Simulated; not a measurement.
Input

```yaml
crystal:
  lattice:
    - [-1.3984527048, 1.3984527048, 1.3984527048]
    - [1.3984527048, -1.3984527048, 1.3984527048]
    - [1.3984527048, 1.3984527048, -1.3984527048]
  atoms:
    - { symbol: Ni, position: [0.0, 0.0, 0.0] }
hamiltonian:
  xc: pbe
  pseudopotentials:
    kind: paw
    paw:
      Ni: "pseudopotentials/Ni.paw"
basis:
  ecutwfc: 420
  fft_grid_basis: typed
kpoints:
  mp_grid: { grid: [16, 16, 16], shift: [0, 0, 0] }
magnetization:
  spin_polarized: false
scf:
  occupations: { method: fermi_dirac, width: 0.1 }
relax:
  max_steps: 60
  f_tol: 0.01
  cell: {}
```

and its output:

```
Engine: dft, x86_64-unknown-linux-gnu
Pseudopotentials: kind: paw
Pseudopotential: Ni, paw, valence charge 18, recommended cutoff 420 eV (normal) 
Functional definition: PBE
  parameter kappa = 0.804
  parameter beta = 0.06672455060314922
  exchange = pbe_x(kappa = kappa, mu = beta*pi^2/3)
  correlation = pbe_c(beta = beta)
Crystal: 1 atoms, lattice volume = 10.940 Å³
Basis set: ecut = 420 eV, 201 PW (Γ), exchange–correlation on 36×36×36 points (8 copies of the dense FFT grid, shifted against one another)
Bands: 13, of which v1, the nominal top of the filled ones, is band 9 counted from 1 (8 counted from 0)
Symmetry: 48 space group operations
Space group: Im-3m (ITA 229), of the structure as read, at distance tolerance 2.2e-5 Å
k-points: 145 of 4096
Non-local potential: Ni, projectors of the file, l = 0: 3, l = 1: 2, l = 2: 3, l = 3: 1
PAW form: soft (Blöchl's): semilocal exchange-correlation on the pseudo side does not see the compensation charge
PAW one-centre angular grid: Ni, 590 points (default); XC on 64 Gauss nodes
Initial density: superposition of atomic densities (neutral atoms: chi_scale 0, normalization atom), corrected by the library's trained network
Initial wavefunctions: pseudopotential atomic-orbital guess
Functional: x = pbe(κ = 0.804, μ = 0.2195149727645171), c = pbe(β = 0.06672455060314922)
SCF iter   1: F=—  HF=-5839.637989 eV  |F-HF|=—  |Δ(HF+E_count)|=         —  Δρ=1.64e-3  dr2=9.73e-5  ethr=1.77e-3  ⟨swp⟩=5.0  Hψ=9863  notcnv=0
SCF iter   2: F=—  HF=-5839.638005 eV  |F-HF|=—  |Δ(HF+E_count)|=   1.66e-5  Δρ=1.17e-3  dr2=6.46e-5  ethr=5.40e-7  ⟨swp⟩=2.1  Hψ=3978  notcnv=0
SCF iter   3: F=—  HF=-5839.638057 eV  |F-HF|=—  |Δ(HF+E_count)|=   5.17e-5  Δρ=1.34e-3  dr2=1.03e-4  ethr=3.59e-7  ⟨swp⟩=2.1  Hψ=2786  notcnv=0
SCF iter   4: F=—  HF=-5839.638036 eV  |F-HF|=—  |Δ(HF+E_count)|=   2.03e-5  Δρ=4.14e-4  dr2=1.02e-5  ethr=3.59e-7  ⟨swp⟩=2.3  Hψ=2568  notcnv=0
iter 5 did not close the SCF: its close was put off for the readings that it lacked (scf_convergence_deferred on its scf_iter line)
SCF iter   5: F=-5839.638034 eV  HF=-5839.638034 eV  |F-HF|=2.16e-9  |Δ(HF+E_count)|=   2.19e-6  Δρ=1.20e-5  dr2=6.02e-9  ethr=5.64e-8  ⟨swp⟩=2.4  Hψ=2500  notcnv=0
SCF iter   6: F=-5839.638034 eV  HF=-5839.638034 eV  |F-HF|=1.09e-9  |Δ(HF+E_count)|=   8.28e-9  Δρ=7.60e-6  dr2=2.01e-9  ethr=3.35e-11  ⟨swp⟩=2.3  Hψ=6752  notcnv=0
SCF 1 converged in 6 iterations: F = -5839.638034 eV  dr2 = 2.01e-9
relax step   1: F+E_penalty+E_count = -5839.63803426 eV  Δ(F+E_penalty+E_count) = +0.000e0 eV  max|allowed force component| = 0.000e0 eV/Å  Δτ_max = 0.0000 Å  P = -0.256 GPa  Ω = 10.940 Å³  (6 SCF iters, dr2 threshold 1.00e-7 eV, accepted)
...
SCF iter   4: F=—  HF=-5839.638049 eV  |F-HF|=—  |Δ(HF+E_count)|=  1.82e-12  Δρ=3.95e-7  dr2=6.17e-12  ethr=1.00e-12  ⟨swp⟩=1.0  Hψ=1885  notcnv=0
iter 5 did not close the SCF: its close was put off for the readings that it lacked (scf_convergence_deferred on its scf_iter line)
SCF iter   5: F=-5839.638049 eV  HF=-5839.638049 eV  |F-HF|=0.00e0  |Δ(HF+E_count)|=  3.64e-12  Δρ=3.61e-8  dr2=4.31e-14  ethr=1.00e-12  ⟨swp⟩=1.0  Hψ=1885  notcnv=0
iter 6 did not close the SCF: its close was put off for the readings that it lacked (scf_convergence_deferred on its scf_iter line)
SCF iter   6: F=-5839.638049 eV  HF=-5839.638049 eV  |F-HF|=9.09e-13  |Δ(HF+E_count)|=  1.82e-12  Δρ=3.26e-9  dr2=4.32e-16  ethr=1.00e-12  ⟨swp⟩=1.0  Hψ=1885  notcnv=0
iter 7 did not close the SCF: its close was put off for the readings that it lacked (scf_convergence_deferred on its scf_iter line)
SCF iter   7: F=-5839.638049 eV  HF=-5839.638049 eV  |F-HF|=9.09e-13  |Δ(HF+E_count)|=  9.09e-13  Δρ=1.94e-9  dr2=1.49e-16  ethr=1.00e-12  ⟨swp⟩=1.0  Hψ=1885  notcnv=0
iter 8 did not close the SCF: its close was put off for the readings that it lacked (scf_convergence_deferred on its scf_iter line)
SCF iter   8: F=-5839.638049 eV  HF=-5839.638049 eV  |F-HF|=0.00e0  |Δ(HF+E_count)|=  1.82e-12  Δρ=6.62e-10  dr2=1.63e-17  ethr=1.00e-12  ⟨swp⟩=1.0  Hψ=1885  notcnv=0
SCF iter   9: F=-5839.638049 eV  HF=-5839.638049 eV  |F-HF|=0.00e0  |Δ(HF+E_count)|=    0.00e0  Δρ=1.03e-10  dr2=3.62e-19  ethr=1.00e-12  ⟨swp⟩=1.9  Hψ=4723  notcnv=0
SCF 4 converged in 9 iterations: F = -5839.638049 eV  dr2 = 3.62e-19
relax step   4: F+E_penalty+E_count = -5839.63804855 eV  Δ(F+E_penalty+E_count) = +2.891e-6 eV  max|allowed force component| = 0.000e0 eV/Å  Δτ_max = 0.0000 Å  P = -0.000 GPa  Ω = 10.925 Å³  stress off target by 2.53e-4 GPa  SCF on the basis re-selected at this cell (its energy is not comparable with the rows above)  (9 SCF iters)
basis re-selected at this cell: Δ(F+E_penalty+E_count) = +2.891e-6 eV, ΔP = -0.000 GPa vs the last step (what re-selecting the basis moved, of the pressure what is left beyond the Pulay correction that the steps carried, after the strain that the cell walked since its last selection, with what the two solves' SCF thresholds leave and, on support functions, any second-order correction that the steps lacked; it is no measure of the basis error at this ecutwfc). This SCF's stress stands 2.53e-4 GPa from its target on what of the cell is left free (relax.cell.stress_tol is 5.00e-2 GPa) and its largest allowed force component is 0.00e0 eV/Å (relax.f_tol is 1.00e-2 eV/Å): within both
SCF converged after 9 iterations
Free energy (F): -5839.638049 eV
Harris-Foulkes:  -5839.638049 eV  (|F-HF|=0.00e0)
Internal energy: -5839.567366 eV  (E = F + TS)
E sigma→0 (E₀):  -5839.602707 eV
Entropy (-TS):   -0.070682 eV (-70.682 meV/atom)
Fermi energy:    17.888546 eV
--- Per-component energies (eV) ---
  E_band       = -284.563767
  E_kinetic    = 282.409424
  E_local      = -3445.776687  (includes V_loc(G=0)·N_el)
  E_nonlocal   = 636.482069
  E_hartree    = 1438.982500
  E_xc         = -84.686993
  E_vxc        = -109.197989  (∫ρ·V_xc dr)
  E_paw        = -1630.367926  (= ΣΔE_a)
  E_vpaw       = -526.446070  (= ΣTr[D̂ρ^β])
  E_aug_tail   = 0.000484  (compensation charges beyond the density's cutoff)
  E_ewald      = -3036.610238
  E_smearing   = -0.070682  (= −TS)
  E_closure    = -0.000000  (closes the sum)
  Σ components = -5839.638049   (vs F -5839.638049, Δ=0.00e0)
--- Forces (eV/Å), atoms counted from 1 ---
  atom   1  Ni    -0.00000000     0.00000000     0.00000000
  max |Σ_I F_I| component: 1.23e-31 eV/Å
--- Stress (GPa, compression-positive) ---
       -0.000253       0.000000       0.000000
        0.000000      -0.000253       0.000000
       -0.000000       0.000000      -0.000253
  P = ⅓ Tr σ = -0.0003 GPa (-0.003 kbar)
--- Relaxed structure (3 steps of the walk, 3 accepted, 1 SCFs on fresh bases) ---
  F+E_penalty+E_count = -5839.63804855 eV   max|allowed force component| = 0.000e0 eV/Å   (the final SCF, on the basis selected at the relaxed cell)
  cell:  # Å, volume = 10.9253 Å³
    - [-1.3978407032509157, 1.3978407032509157, 1.3978407032509157]
    - [1.3978407032509157, -1.3978407032509157, 1.3978407032509157]
    - [1.3978407032509157, 1.3978407032509157, -1.3978407032509157]
  atoms:
    - { symbol: Ni, position: [0.0, 0.0, 0.0] }
```

Time and hardware: the PBE relaxation behind this took 13 s of wall time on one thread (processor not recorded). The program was a development build.
